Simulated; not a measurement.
Computed with an electronic-structure code, DFT PBE, scalar-relativistic, plane waves, PAW. All cells share a 420 eV cutoff and Γ-centred k meshes spaced at most about 0.3 Å⁻¹ (about 0.25 or finer for metals, 2π included). No spin polarisation.

These are static total energies at zero pressure.

Two relaxed structures of Ca2TaO4:

A.

```yaml
crystal:
  lattice:
    - [2.75904, -5.86555, 0.00000]
    - [2.75904, 5.86555, 0.00000]
    - [0.00000, 0.00000, 5.87709]
  atoms:
    - { symbol: Ca, position: [0.64795, 0.35205, 0.02451] }
    - { symbol: Ca, position: [0.85205, 0.14795, 0.52451] }
    - { symbol: Ca, position: [0.35205, 0.64795, 0.97549] }
    - { symbol: Ca, position: [0.14795, 0.85205, 0.47549] }
    - { symbol: Ta, position: [0.50000, 0.50000, 0.50000] }
    - { symbol: Ta, position: [0.00000, 0.00000, 0.00000] }
    - { symbol: O, position: [0.22343, 0.27657, 0.25000] }
    - { symbol: O, position: [0.72344, 0.77656, 0.25000] }
    - { symbol: O, position: [0.27657, 0.22343, 0.75000] }
    - { symbol: O, position: [0.77656, 0.72344, 0.75000] }
    - { symbol: O, position: [0.83090, 0.16910, 0.91994] }
    - { symbol: O, position: [0.66910, 0.33090, 0.41994] }
    - { symbol: O, position: [0.16910, 0.83090, 0.08006] }
    - { symbol: O, position: [0.33090, 0.66910, 0.58006] }
```

B.

```yaml
crystal:
  lattice:
    - [-2.00483, 2.00483, 6.00028]
    - [2.00483, -2.00483, 6.00028]
    - [2.00483, 2.00483, -6.00028]
  atoms:
    - { symbol: Ca, position: [0.35324, 0.35324, 0.00000] }
    - { symbol: Ca, position: [0.64676, 0.64676, 0.00000] }
    - { symbol: Ta, position: [0.00000, 0.00000, 0.00000] }
    - { symbol: O, position: [0.16993, 0.16993, 0.00000] }
    - { symbol: O, position: [0.83007, 0.83007, 0.00000] }
    - { symbol: O, position: [0.50000, 0.00000, 0.50000] }
    - { symbol: O, position: [0.00000, 0.50000, 0.50000] }
```

**Question.** Which is lower in energy, and by how much?

**Answer.** A is lower, by 35 meV/atom. A has space group Cmce (No. 64), 13.6 Å³/atom and no gap on its mesh; B has space group I4/mmm (No. 139), 13.8 Å³/atom and no gap. Counting O atoms around Ca and Ta (those within 1.25 times the shortest such distance or 1.15 times the sum of covalent radii; a plus sign parts nearer from farther groups), A has Ca 2+2+4, Ta 6 and B has Ca 1+4, Ta 6. In A, Ca has 2 O at 2.23–2.34 Å, 2 O at 2.56 Å, 4 O at 2.79–2.80 Å, 3 Ta at 3.26–3.29 Å, 3 Ca at 3.48–3.66 Å, 1 Ta at 3.54 Å and 1 O at 3.56 Å; Ta has 6 O at 2.04 Å, 6 Ca at 3.26–3.29 Å and 2 Ca at 3.54 Å; around O on a site of symmetry 2 lie 2 Ta at 2.04 Å, 2 Ca at 2.56 Å, 6 O at 2.76–2.91 Å and 2 Ca at 2.80 Å; 1 more site not described. In B, around Ca lie 1 O at 2.20 Å, 4 O at 2.67 Å, 4 O at 2.85 Å and 4 Ta at 3.34 Å; Ta is surrounded by 6 O at 2.00–2.04 Å and 8 Ca at 3.34 Å; O on a site of symmetry 4mm is surrounded by 1 Ta at 2.04 Å and 1 Ca at 2.20 Å; 1 more site not described. Both come from invented guesses. The lowest form computed isn't among them: it has space group Pbam (No. 55), 13.0 Å³/atom and lies 14 meV/atom below the best shown.

Spin–orbit coupling, which can matter for Ta, is left out. In I4/mmm an odd number of electrons in the primitive cell allows no gap without spin; a larger cell or a magnetic state could open one. A magnetic state wasn't ruled out in cells without spin, among them I4/mmm. Cells relaxed within their symmetry can be saddle points. Some candidate types were left out of the draw beforehand, so a known form may be missing.
